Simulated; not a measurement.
Cu Kα1 powder pattern (kinematic, no thermal factors).
2θ (°) (relative intensity): 14.71 (11), 18.62 (3), 22.88 (35), 29.58 (3), 29.66 (3), 30.34 (32), 30.40 (32), 35.84 (3), 35.92 (2), 37.73 (3), 37.76 (1), 40.10 (100), 45.12 (70), 45.16 (70), 46.67 (21), 46.75 (4), 57.94 (16), 58.08 (16), 60.25 (1), 61.52 (1), 63.12 (4), 63.25 (7), 63.25 (4), 66.83 (6), 66.93 (6), 67.00 (4), 67.03 (4), 73.04 (8), 76.35 (28), 76.44 (28), 77.52 (2), 77.64 (2), 86.58 (10), 86.76 (21)

The pattern is computed from a structure relaxed with DFT PBE, scalar-relativistic, plane waves, PAW. No spin polarisation. Its elements are Cr, Mo, Si.

Problem. Give the structure.

Solution. CrSi6Mo2.
Space group Immm (No. 71). a = 3.181 Å, b = 7.766 Å, c = 9.522 Å, α = 90.00°, β = 90.00°, γ = 90.00°
```tsv
atom	site	symmetry	x	y	z
Cr	2a	mmm	0.0000	0.0000	0.0000
Si	4g	m2m	0.0000	0.6694	0.0000
Si	8l	m..	0.0000	0.6619	0.3379
Mo	4i	mm2	0.5000	0.5000	0.8334
```

A pattern alone doesn't exclude other cells with like lines; this is the one computed.

It was reached by relaxing an invented guess, and it needn't be the stable form of this composition.

Wall time of the runs with 9 atoms in the input, where recorded: PBE single point, 3.5 min; PBE cell relaxation, 4 min. They ran on 4 threads of AMD EPYC (Zen 3). This isn't a like-for-like benchmark. The hosts were shared, so the times are rough. The program was a development build.
